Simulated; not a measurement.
input.yaml

```yaml
crystal:
  lattice:
    - [5.42610655, 0.0, 0.0]
    - [0.0, 5.42610655, 0.0]
    - [0.0, 0.0, 5.42610655]
  atoms:
    - { symbol: As, position: [0.0, 1.0, 1.0] }
    - { symbol: As, position: [0.5, 0.5, 0.5] }
    - { symbol: As, position: [0.25, 0.0, 0.5] }
    - { symbol: As, position: [0.75, 0.0, 0.5] }
    - { symbol: As, position: [0.5, 0.25, 1.0] }
    - { symbol: As, position: [0.5, 0.75, 1.0] }
    - { symbol: As, position: [1.0, 0.5, 0.25] }
    - { symbol: As, position: [1.0, 0.5, 0.75] }
hamiltonian:
  xc: revpbe
  pseudopotentials:
    kind: paw
    paw:
      As: "pseudopotentials/As.paw"
basis:
  ecutwfc: 420
  fft_grid_basis: typed
kpoints:
  mp_grid: { grid: [6, 6, 6], shift: [0, 0, 0] }
magnetization:
  spin_polarized: false
scf:
  occupations: { method: fermi_dirac, width: 0.1 }
```

Output

```
Engine: dft, aarch64-unknown-linux-gnu
Pseudopotentials: kind: paw
Pseudopotential: As, paw, valence charge 15, recommended cutoff 420 eV (normal) 
Functional definition: revPBE
  parameter kappa = 1.245
  parameter beta = 0.06672455060314922
  exchange = pbe_x(kappa = kappa, mu = beta*pi^2/3)
  correlation = pbe_c(beta = beta)
Crystal: 8 atoms, lattice volume = 159.759 Å³
Basis set: ecut = 420 eV, 3119 PW (Γ)
Bands: 68, of which v1, the nominal top of the filled ones, is band 60 counted from 1 (59 counted from 0)
Symmetry: 48 space group operations
Space group: Pm-3n (ITA 223), of the structure as read, at distance tolerance 5.4e-5 Å
k-points: 20 of 216
Non-local potential: As, projectors of the file, l = 0: 2, l = 1: 2, l = 2: 3, l = 3: 1
PAW form: soft (Blöchl's): semilocal exchange-correlation on the pseudo side does not see the compensation charge
PAW frozen core: As, regenerated for the run's functional, and the local potential with it (the file was generated under x = pbe(κ = 0.804, μ = 0.2195149727645171), c = pbe(β = 0.06672455060314922))
PAW one-centre angular grid: As, 590 points (default); XC on 64 Gauss nodes
Initial density: superposition of atomic densities (neutral atoms: chi_scale 0, normalization atom), corrected by the library's trained network
Initial wavefunctions: pseudopotential atomic-orbital guess
Functional: x = revpbe(κ = 1.245, μ = 0.2195149727645171), c = pbe(β = 0.06672455060314922)
SCF iter   1: F=—  HF=-38877.525045 eV  |F-HF|=—  |Δ(HF+E_count)|=         —  Δρ=2.17e-3  dr2=5.72e-3  ethr=1.77e-3  ⟨swp⟩=5.5  Hψ=4580  notcnv=0
SCF iter   2: F=—  HF=-38877.523085 eV  |F-HF|=—  |Δ(HF+E_count)|=   1.96e-3  Δρ=1.27e-3  dr2=2.14e-3  ethr=4.77e-6  ⟨swp⟩=2.0  Hψ=2448  notcnv=0
SCF iter   3: F=—  HF=-38877.523284 eV  |F-HF|=—  |Δ(HF+E_count)|=   1.99e-4  Δρ=4.52e-4  dr2=2.73e-4  ethr=1.78e-6  ⟨swp⟩=2.0  Hψ=1690  notcnv=0
SCF iter   4: F=—  HF=-38877.523275 eV  |F-HF|=—  |Δ(HF+E_count)|=   8.58e-6  Δρ=1.01e-4  dr2=1.27e-5  ethr=2.28e-7  ⟨swp⟩=2.8  Hψ=2549  notcnv=0
SCF iter   5: F=—  HF=-38877.523277 eV  |F-HF|=—  |Δ(HF+E_count)|=   1.50e-6  Δρ=1.69e-5  dr2=3.97e-7  ethr=1.06e-8  ⟨swp⟩=2.4  Hψ=2295  notcnv=0
SCF iter   6: F=—  HF=-38877.523277 eV  |F-HF|=—  |Δ(HF+E_count)|=   1.26e-7  Δρ=4.28e-6  dr2=3.82e-8  ethr=8.33e-11  ⟨swp⟩=3.0  Hψ=3856  notcnv=0
SCF iter   7: F=-38877.523277 eV  HF=-38877.523277 eV  |F-HF|=4.29e-9  |Δ(HF+E_count)|=   4.59e-8  Δρ=1.48e-6  dr2=2.75e-9  ethr=3.18e-11  ⟨swp⟩=3.0  Hψ=3822  notcnv=0
SCF 1 converged in 7 iterations: F = -38877.523277 eV  dr2 = 2.75e-9
SCF converged after 7 iterations
Free energy (F): -38877.523277 eV
Harris-Foulkes:  -38877.523277 eV  (|F-HF|=4.29e-9)
Internal energy: -38877.336119 eV  (E = F + TS)
E sigma→0 (E₀):  -38877.429698 eV
Entropy (-TS):   -0.187158 eV (-23.395 meV/atom)
Fermi energy:    11.837258 eV
--- Per-component energies (eV) ---
  E_band       = -1727.905628
  E_kinetic    = 809.381549
  E_local      = -12004.209512  (includes V_loc(G=0)·N_el)
  E_nonlocal   = -5377.276530
  E_hartree    = 6795.297375
  E_xc         = -631.061429
  E_vxc        = -629.062060  (∫ρ·V_xc dr)
  E_paw        = -14702.725822  (= ΣΔE_a)
  E_vpaw       = 1882.663863  (= ΣTr[D̂ρ^β])
  E_aug_tail   = 0.000049  (compensation charges beyond the density's cutoff)
  E_ewald      = -13765.395282
  E_core_change = -1.346517  (= ΣΔE_core)
  E_smearing   = -0.187158  (= −TS)
  E_closure    = 0.000000  (closes the sum)
  Σ components = -38877.523277   (vs F -38877.523277, Δ=0.00e0)
```

Launched by

```sh
dft run input.yaml --threads 4 --pin off --max-ram 8192MiB --backend cpu --events-out ev --progress --plain --runs-dir out
```

On 4 threads of Arm Neoverse V2 (shared host) this took about 2.5 s of wall time and 9.4 s of CPU time, with 0.6 GiB at the peak.
